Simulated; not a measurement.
Input, command and steps of a relaxation.

```yaml
crystal:
  lattice:
    - [-4.3687, -4.3687, 0.0]
    - [0.0, 4.3687, 4.3687]
    - [-4.3687, 4.3687, -4.3687]
  atoms:
    - { symbol: "N", position: [0.1670256001, 0.3382521065, 0.8339319262] }
    - { symbol: "N", position: [0.6668647662, 0.3317862936, 0.8328304697] }
    - { symbol: "N", position: [0.4911030102, 0.4944567902, 0.5014684596] }
    - { symbol: "N", position: [0.0027376859, 0.4981684862, 0.4980716235] }
    - { symbol: "N", position: [0.3234459725, 0.6634363764, 0.1710270746] }
    - { symbol: "N", position: [0.8342286661, 0.6644976123, 0.1682461175] }
    - { symbol: "N", position: [0.1639231814, 0.8331807717, 0.8302561473] }
    - { symbol: "N", position: [0.6688533848, 0.8330981737, 0.82953863] }
    - { symbol: "N", position: [0.4990038901, 0.0002102328, 0.503174818] }
    - { symbol: "N", position: [0.0020489626, 0.9989875269, 0.5063339469] }
    - { symbol: "N", position: [0.3344224049, 0.1669690761, 0.1635256907] }
    - { symbol: "N", position: [0.8347491196, 0.163011981, 0.1685778745] }
    - { symbol: V, position: [0.5077079343, 0.0063690096, 0.0001862429] }
    - { symbol: V, position: [0.8341819711, 0.1681447866, 0.6661051728] }
    - { symbol: V, position: [0.3382311301, 0.1710926922, 0.6628337978] }
    - { symbol: V, position: [0.0041988055, 0.5025545569, 0.9993869612] }
    - { symbol: V, position: [0.8311400296, 0.6631367249, 0.6633708654] }
    - { symbol: V, position: [0.3283709573, 0.666034191, 0.6647369274] }
    - { symbol: Nb, position: [0.9985899557, 0.9981071873, 0.001865428] }
    - { symbol: Nb, position: [0.6691343921, 0.3323059591, 0.3404315369] }
    - { symbol: Nb, position: [0.1677979561, 0.3360436712, 0.3377199035] }
    - { symbol: Nb, position: [0.4978570606, 0.5024758308, 0.9993252492] }
    - { symbol: Nb, position: [0.6659904053, 0.8335330222, 0.332591692] }
    - { symbol: Nb, position: [0.1705745235, 0.8412607967, 0.3317359959] }
  symmetry: { detect: false }
basis:
  ecutwfc: 420
kpoints:
  mp_grid: { grid: [3, 3, 2], shift: [0.0, 0.0, 0.5] }
hamiltonian:
  xc: pbe
scf:
  occupations: { method: gaussian, width: 0.1 }
  lower_state_search: "off"
output:
  forces: true
  stress: true
  eigenvalues: true
relax:
  adjacent_minimum: "off"
  f_tol: 0.04
  max_steps: 50
  cell: { stress_tol: 0.3 }
```

```bash
dft run input.yaml --threads 4 --pin off --max-ram 9216MiB --backend cpu --events-out ev --progress --plain --runs-dir out
```

Theory: DFT PBE, scalar-relativistic, plane waves, PAW.

Of 25 frames 8 are shown, positions in Å and forces in eV/Å; the SCF threshold varies from step to step. Steps run on the plane waves of an earlier cell, with a Pulay correction in the pressure. The basis is chosen afresh for the last frame, the zero of the energies, and at times for earlier ones too; energy and pressure can step there, also at an unchanged geometry. Where two frames share a geometry here, they differ by under 2 meV/atom and 0.3 GPa.

```xyz
24
Lattice="-4.3687 -4.3687 0.0000 0.0000 4.3687 4.3687 -4.3687 4.3687 -4.3687" Properties=species:S:1:pos:R:3:forces:R:3 pbc="T T T" step=1 free_energy_over_end_meV_per_atom=94.65 pressure_GPa=-13.64
N    -4.3729    4.3912   -2.1655    0.6181   -0.1799    0.2623
N    -6.5517    2.1745   -2.1889   -0.0287   -0.2713   -0.1142
N    -4.3362    2.2054   -0.0306   -0.9999    0.5197   -0.2609
N    -2.1879    4.3403    0.0004   -0.6533    0.9634   -0.4746
N    -2.1602    2.2325    2.1512    0.4581   -0.4837    0.9078
N    -4.3795   -0.0065    2.1680    0.1680   -0.6279   -0.1457
N    -4.3433    6.5509    0.0128   -0.1490   -0.3625   -0.1213
N    -6.5460    4.3415    0.0156    0.5223    0.1127    0.3741
N    -4.3782    0.0191   -2.1973   -0.5768    0.3699   -0.7470
N    -2.2210    6.5673    2.1523   -0.1587    0.5796   -0.5044
N    -2.1754   -0.0172    0.0150   -0.3405   -0.4717    0.1361
N    -4.3832   -2.1982   -0.0243    0.6476    0.3068    0.8803
V    -2.2188   -2.1894    0.0270   -0.0195   -0.1538   -0.0849
V    -6.5543    0.0003   -2.1754   -0.1910    0.2731    0.0507
V    -4.3734    2.1655   -2.1483   -0.0508   -0.2864    0.2232
V    -4.3844    6.5432   -2.1705    0.0645   -0.0418    0.1666
V    -6.5291    2.1641   -0.0010    0.1243   -0.3765   -0.0765
V    -4.3386    4.3792    0.0057   -0.0311    0.4608   -0.1752
Nb   -4.3707    0.0060    4.3523    0.4027   -0.4102    0.2607
Nb   -4.4105    0.0157   -0.0355    0.3750   -0.1451    0.1035
Nb   -2.2085    2.2104   -0.0073    0.0163   -0.1779   -0.5992
Nb   -6.5407    4.3859   -2.1706    0.1242   -0.1405    0.2927
Nb   -4.3625    2.1849    2.1885   -0.3624    0.2830   -0.4023
Nb   -2.1944    4.3793    2.2260    0.0404    0.2602    0.0481
24
Lattice="-4.2195 -4.2310 -0.0214 0.0031 4.2493 4.2590 -4.3116 4.3017 -4.3145" Properties=species:S:1:pos:R:3:forces:R:3 pbc="T T T" step=4 free_energy_over_end_meV_per_atom=20.90 pressure_GPa=4.63
N    -4.2014    4.2177   -2.1538   -0.4148    0.1169   -0.0613
N    -6.4009    2.1600   -2.2601    0.1936    0.3397    0.1750
N    -4.3859    2.3272   -0.0551    0.4485   -0.5620   -0.0995
N    -2.2313    4.3330   -0.0826    0.1858   -0.5490    0.3492
N    -2.0377    2.1531    2.1449   -0.2063    0.1817   -0.2917
N    -4.2122   -0.1083    2.0665   -0.0981    0.4421    0.2015
N    -4.3230    6.4238    0.0253    0.0641    0.3518    0.1850
N    -6.2835    4.2569    0.0511   -0.1296    0.0038   -0.1842
N    -4.3647    0.0743   -2.3356    0.3563   -0.1165    0.5361
N    -2.2567    6.5618    1.9251   -0.0806   -0.5852    0.5021
N    -2.0955   -0.1209    0.0424    0.2032    0.3594   -0.0512
N    -4.1696   -2.0721    0.1494   -0.2960   -0.1887   -0.5350
V    -2.1236   -2.2433   -0.0431   -0.2862   -0.2293   -0.4959
V    -6.4253    0.1878   -2.1568   -0.2468    0.1152   -0.0198
V    -4.3065    2.0477   -2.0587    0.3784   -0.0840    0.2802
V    -4.2636    6.3018   -2.0155    0.2195   -0.0536    0.0438
V    -6.4291    2.0988   -0.1779   -0.1515    0.2196   -0.1350
V    -4.2697    4.4928   -0.1636   -0.0711   -0.1602   -0.3358
Nb   -4.1288    0.0100    4.2423   -0.1766    0.3760   -0.2100
Nb   -4.2516    0.0907   -0.1147    0.0342   -0.1153    0.1545
Nb   -2.1805    2.1270   -0.1272    0.1571   -0.0705    0.1667
Nb   -6.3568    4.3004   -2.0997   -0.2542    0.2153   -0.2692
Nb   -4.2915    2.1513    2.1498    0.1421    0.0392    0.0634
Nb   -2.1670    4.3516    2.1446    0.0290   -0.0462    0.0306
24
Lattice="-4.2510 -4.2826 0.0173 -0.0069 4.2722 4.3336 -4.2303 4.2792 -4.3336" Properties=species:S:1:pos:R:3:forces:R:3 pbc="T T T" step=8 free_energy_over_end_meV_per_atom=1.66 pressure_GPa=0.00
N    -4.1810    4.2489   -2.1573    0.0236    0.0338    0.0037
N    -6.2538    2.1456   -2.2197   -0.0405   -0.0239   -0.0556
N    -4.3317    2.2132    0.0010    0.0261   -0.0591   -0.0403
N    -2.2321    4.2991   -0.0030    0.0669   -0.0178    0.0345
N    -2.0313    2.1559    2.1502   -0.0425    0.0495   -0.0503
N    -4.2660   -0.0826    2.1363    0.0083    0.0133    0.0332
N    -4.2900    6.4110    0.0776   -0.0098    0.0096   -0.0265
N    -6.2931    4.2198    0.1280    0.0169   -0.0119    0.0377
N    -4.3494    0.0453   -2.2885    0.0059   -0.0161    0.0285
N    -2.1806    6.5467    2.0262   -0.0046   -0.0258    0.0448
N    -2.1033   -0.1246    0.0812    0.0074    0.0368   -0.0134
N    -4.1922   -2.1497    0.1693   -0.0221    0.0161   -0.0521
V    -2.1668   -2.2721   -0.1475   -0.0032   -0.1343   -0.0345
V    -6.4350    0.1898   -2.0498    0.0319   -0.0314    0.0605
V    -4.1055    1.9970   -2.0034    0.0450    0.0169   -0.0621
V    -4.0504    6.3403   -1.9766   -0.0121    0.0273   -0.0476
V    -6.4445    2.0509   -0.1427   -0.1182    0.0771    0.0230
V    -4.3257    4.4519   -0.1547   -0.1560   -0.0696    0.0490
Nb   -4.1972   -0.0162    4.3220    0.0953    0.0395   -0.0043
Nb   -4.2705   -0.0068   -0.0739    0.0313   -0.0268   -0.0514
Nb   -2.1411    2.1101   -0.0865    0.0574    0.0100    0.0491
Nb   -6.3417    4.2685   -2.0705    0.0045    0.1001   -0.0282
Nb   -4.2853    2.1754    2.2392   -0.0128   -0.0212    0.0303
Nb   -2.1792    4.3435    2.2325    0.0013    0.0080    0.0720
24
Lattice="-4.2591 -4.2976 0.0374 -0.0085 4.2687 4.3069 -4.2209 4.2969 -4.3266" Properties=species:S:1:pos:R:3:forces:R:3 pbc="T T T" step=11 free_energy_over_end_meV_per_atom=0.64 pressure_GPa=0.29
N    -4.1587    4.2789   -2.1429   -0.0118   -0.0390   -0.0012
N    -6.2517    2.1583   -2.2139    0.0316    0.0041    0.0283
N    -4.3302    2.2065   -0.0207   -0.0225    0.0274   -0.0037
N    -2.2352    4.3008   -0.0022   -0.0050    0.0027   -0.0347
N    -2.0519    2.1738    2.1422   -0.0056    0.0002    0.0281
N    -4.2684   -0.0859    2.1494   -0.0187    0.0049    0.0052
N    -4.2862    6.4087    0.0507    0.0040   -0.0039    0.0005
N    -6.3218    4.1940    0.1400   -0.0444   -0.0097   -0.0377
N    -4.3407    0.0439   -2.2733   -0.0047    0.0103   -0.0026
N    -2.1757    6.5646    2.0033    0.0167    0.0053   -0.0067
N    -2.1040   -0.1261    0.0822    0.0019   -0.0335    0.0044
N    -4.1782   -2.1555    0.1621    0.0362   -0.0060   -0.0253
V    -2.1316   -2.3183   -0.1308    0.1211   -0.0088    0.0133
V    -6.4084    0.1923   -2.0131   -0.0109    0.0314   -0.0188
V    -4.0822    2.0061   -2.0237    0.0059    0.0291    0.0179
V    -4.0301    6.3672   -1.9925   -0.0011   -0.0112   -0.0275
V    -6.4616    2.0229   -0.1459    0.0274   -0.0006    0.0034
V    -4.4047    4.4188   -0.1544    0.0061    0.0558    0.0862
Nb   -4.2077   -0.0258    4.3303    0.0160    0.0449    0.0439
Nb   -4.2761   -0.0103   -0.0680   -0.0189    0.0334    0.0313
Nb   -2.1290    2.1185   -0.0809   -0.0312   -0.0263   -0.0074
Nb   -6.3234    4.3029   -2.0678   -0.0740   -0.0676   -0.0387
Nb   -4.3048    2.1633    2.2221   -0.0641   -0.0056   -0.0520
Nb   -2.1793    4.3650    2.2219    0.0459   -0.0375   -0.0062
24
Lattice="-4.2798 -4.3117 0.0331 0.0011 4.2775 4.2857 -4.2368 4.3018 -4.3111" Properties=species:S:1:pos:R:3:forces:R:3 pbc="T T T" step=15 free_energy_over_end_meV_per_atom=-0.59 pressure_GPa=0.06
N    -4.1883    4.2826   -2.1095   -0.0075    0.0022    0.0032
N    -6.2699    2.1576   -2.2099    0.0066    0.0103   -0.0023
N    -4.3473    2.2214   -0.0388    0.0004    0.0039   -0.0056
N    -2.2453    4.2975   -0.0230   -0.0216    0.0177    0.0180
N    -2.0718    2.1684    2.1419   -0.0095    0.0001   -0.0086
N    -4.2920   -0.0949    2.1515    0.0163    0.0008   -0.0025
N    -4.2633    6.4289    0.0356    0.0541   -0.0027   -0.0034
N    -6.3726    4.1790    0.1291   -0.0659   -0.0130    0.0197
N    -4.3601    0.0474   -2.2595    0.0148    0.0023    0.0096
N    -2.1707    6.5769    1.9874    0.0074    0.0248    0.0129
N    -2.1167   -0.1433    0.0722   -0.0028   -0.0109   -0.0017
N    -4.1639   -2.1512    0.1308    0.0166   -0.0093   -0.0051
V    -2.0596   -2.3524   -0.1231    0.0690    0.0089   -0.0416
V    -6.4444    0.1975   -2.0290    0.0038   -0.0038    0.0275
V    -4.0696    2.0236   -2.0291    0.0343   -0.0050   -0.0003
V    -4.0326    6.3662   -2.0109   -0.0166   -0.0198   -0.0151
V    -6.4622    2.0017   -0.1510    0.0666    0.0054   -0.0164
V    -4.4651    4.4370   -0.1194   -0.0818    0.0083   -0.0050
Nb   -4.2344   -0.0012    4.3332   -0.0670    0.0244   -0.0251
Nb   -4.2996   -0.0040   -0.0576   -0.0445   -0.0107    0.0357
Nb   -2.1300    2.1170   -0.0759    0.0201    0.0039   -0.0107
Nb   -6.3670    4.2914   -2.0733    0.0149   -0.0478    0.0262
Nb   -4.3428    2.1610    2.1833   -0.0112   -0.0272   -0.0014
Nb   -2.1766    4.3670    2.2031    0.0032    0.0372   -0.0080
24
Lattice="-4.3015 -4.3085 0.0383 -0.0005 4.2708 4.2824 -4.2458 4.2910 -4.3021" Properties=species:S:1:pos:R:3:forces:R:3 pbc="T T T" step=18 free_energy_over_end_meV_per_atom=-1.07 pressure_GPa=-0.31
N    -4.2112    4.2708   -2.0861    0.0044    0.0084    0.0139
N    -6.2933    2.1407   -2.2037   -0.0249   -0.0087    0.0150
N    -4.3480    2.2176   -0.0373   -0.0162    0.0003   -0.0054
N    -2.2678    4.2975   -0.0159    0.0144    0.0076   -0.0097
N    -2.1010    2.1571    2.1395   -0.0045   -0.0346    0.0169
N    -4.3132   -0.1063    2.1622    0.0019    0.0071    0.0043
N    -4.2307    6.4153    0.0343   -0.0319   -0.0234   -0.0181
N    -6.4457    4.1716    0.1402    0.0592    0.0179   -0.0136
N    -4.3697    0.0445   -2.2454   -0.0073    0.0076   -0.0224
N    -2.1684    6.5780    1.9908   -0.0165    0.0122   -0.0335
N    -2.1509   -0.1490    0.0677    0.0047    0.0151    0.0129
N    -4.1613   -2.1517    0.1242   -0.0208    0.0099    0.0303
V    -2.0036   -2.3512   -0.1298   -0.0025   -0.0169    0.0065
V    -6.4665    0.1865   -2.0161    0.0084    0.0142   -0.0024
V    -4.0522    2.0309   -2.0396   -0.0477   -0.0157   -0.0002
V    -4.0448    6.3412   -2.0208   -0.0181    0.0047    0.0627
V    -6.4309    1.9965   -0.1410   -0.0643    0.0191   -0.0529
V    -4.5276    4.4301   -0.0888    0.0823    0.0284   -0.0423
Nb   -4.3040    0.0098    4.3422    0.0088   -0.0375    0.0141
Nb   -4.3465   -0.0189   -0.0429    0.0034   -0.0534   -0.0493
Nb   -2.1191    2.1232   -0.0719    0.0258    0.0394    0.0171
Nb   -6.3939    4.2567   -2.0624    0.0241    0.0113    0.0173
Nb   -4.3809    2.1418    2.1854    0.0205    0.0296    0.0321
Nb   -2.1813    4.3672    2.1985   -0.0031   -0.0428    0.0070
24
Lattice="-4.2973 -4.3069 0.0323 0.0026 4.2720 4.2872 -4.2460 4.2879 -4.3057" Properties=species:S:1:pos:R:3:forces:R:3 pbc="T T T" step=22 free_energy_over_end_meV_per_atom=-1.26 pressure_GPa=-0.12
N    -4.2063    4.2688   -2.0932    0.0000   -0.0025    0.0009
N    -6.2922    2.1404   -2.2093    0.0025   -0.0045    0.0004
N    -4.3449    2.2096   -0.0375   -0.0015   -0.0047   -0.0056
N    -2.2670    4.2992   -0.0162   -0.0031    0.0040    0.0001
N    -2.0956    2.1546    2.1430    0.0016    0.0028    0.0076
N    -4.3075   -0.0974    2.1573    0.0035   -0.0040   -0.0004
N    -4.2346    6.4156    0.0367   -0.0017    0.0016   -0.0012
N    -6.4267    4.1693    0.1360    0.0017    0.0023    0.0020
N    -4.3709    0.0439   -2.2565   -0.0037    0.0020   -0.0006
N    -2.1712    6.5738    1.9926   -0.0039   -0.0016    0.0018
N    -2.1454   -0.1413    0.0683    0.0042   -0.0030   -0.0043
N    -4.1545   -2.1529    0.1279    0.0028    0.0036    0.0007
V    -2.0053   -2.3525   -0.1309    0.0028   -0.0011    0.0043
V    -6.4638    0.1865   -2.0250    0.0034    0.0058   -0.0049
V    -4.0599    2.0230   -2.0381    0.0006   -0.0060   -0.0016
V    -4.0481    6.3438   -2.0136    0.0058   -0.0024   -0.0088
V    -6.4391    2.0002   -0.1504    0.0001   -0.0053    0.0098
V    -4.5095    4.4295   -0.1030   -0.0136    0.0014    0.0004
Nb   -4.2878    0.0101    4.3412   -0.0035    0.0044    0.0003
Nb   -4.3446   -0.0288   -0.0538    0.0012   -0.0036    0.0051
Nb   -2.1110    2.1297   -0.0722    0.0090   -0.0017   -0.0044
Nb   -6.3883    4.2557   -2.0660   -0.0025   -0.0007   -0.0041
Nb   -4.3755    2.1508    2.1911   -0.0047    0.0020   -0.0018
Nb   -2.1810    4.3625    2.2041   -0.0008    0.0113    0.0043
24
Lattice="-4.2961 -4.3042 0.0341 0.0024 4.2677 4.2837 -4.2432 4.2854 -4.3038" Properties=species:S:1:pos:R:3:forces:R:3 pbc="T T T" step=25 free_energy_over_end_meV_per_atom=0.00 pressure_GPa=0.20
N    -4.2043    4.2647   -2.0917   -0.0032    0.0005   -0.0030
N    -6.2888    2.1379   -2.2079    0.0021    0.0041   -0.0010
N    -4.3422    2.2080   -0.0377   -0.0015   -0.0046    0.0026
N    -2.2669    4.2963   -0.0173    0.0008   -0.0004    0.0061
N    -2.0953    2.1524    2.1421    0.0009   -0.0022    0.0033
N    -4.3066   -0.0992    2.1568    0.0017    0.0001    0.0028
N    -4.2302    6.4103    0.0357   -0.0038    0.0040   -0.0023
N    -6.4253    4.1655    0.1361    0.0009    0.0014   -0.0010
N    -4.3696    0.0444   -2.2549    0.0024   -0.0031   -0.0011
N    -2.1707    6.5691    1.9901    0.0015    0.0017   -0.0074
N    -2.1455   -0.1421    0.0682    0.0037    0.0018   -0.0016
N    -4.1508   -2.1512    0.1292   -0.0097    0.0009    0.0009
V    -2.0015   -2.3507   -0.1292   -0.0096    0.0007    0.0003
V    -6.4614    0.1859   -2.0235    0.0047   -0.0024   -0.0006
V    -4.0577    2.0224   -2.0378   -0.0074    0.0003   -0.0029
V    -4.0455    6.3385   -2.0146   -0.0036    0.0020   -0.0051
V    -6.4342    1.9980   -0.1490   -0.0093    0.0074   -0.0012
V    -4.5089    4.4254   -0.1022    0.0080   -0.0028   -0.0013
Nb   -4.2885    0.0094    4.3399   -0.0017   -0.0064    0.0025
Nb   -4.3444   -0.0295   -0.0530    0.0064   -0.0037    0.0046
Nb   -2.1079    2.1284   -0.0725   -0.0043    0.0007    0.0069
Nb   -6.3857    4.2518   -2.0652    0.0021    0.0036    0.0008
Nb   -4.3752    2.1480    2.1903    0.0161   -0.0005   -0.0031
Nb   -2.1807    4.3593    2.2021    0.0027   -0.0031    0.0008
```

It took 4.9 min on 4 threads of Arm Neoverse V2, on a shared host, peak memory 1 GiB.

The k mesh is coarse.